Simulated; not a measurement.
## CuO: equation of state with PBE

The system is CuO.

```
Cu O
1.0
     2.83633    0.00000    0.00000
    -1.41816    2.45633    0.00000
     0.00000    0.00000    2.76811
Cu O
1 1
Direct
  0.00000 0.00000 0.00000
  0.66667 0.33333 0.50000
```

Measurements of this composition are mostly on another form, of space group No. 15.

| Property | Result |
| --- | --- |
| Program | unnamed code |
| Task | equation of state |
| Functional | PBE |
| Potentials or basis | SSSP efficiency PAW |
| Cutoff | 1225 eV |
| Density cutoff | 12245 eV |
| k mesh | 11 × 11 × 10 |
| Occupations | fermi-dirac, width 0.05 eV |
| Spin | no spin polarisation |

```yaml
Equilibrium_volume: 9.62 Å³/atom
Bulk_modulus_at_fixed_shape_and_positions: 170 GPa
Pressure_derivative_of_the_bulk_modulus: 4.8
```

Energy against volume, from the lowest point:
```
volume (Å³/atom)  energy (meV/atom)
           9.064              18.83
           9.257               7.63
           9.450               1.54
           9.643               0.00
           9.836               2.51
          10.028               8.62
          10.221              17.94
```

All runs of the series together: 48 s on 2 threads of Arm Neoverse V1, on a shared host.

Caveat: the cell was scaled at fixed shape and fractional positions, which overstates the stiffness of a crystal with free parameters, most of all of layers and chains; the run has no spin polarisation.
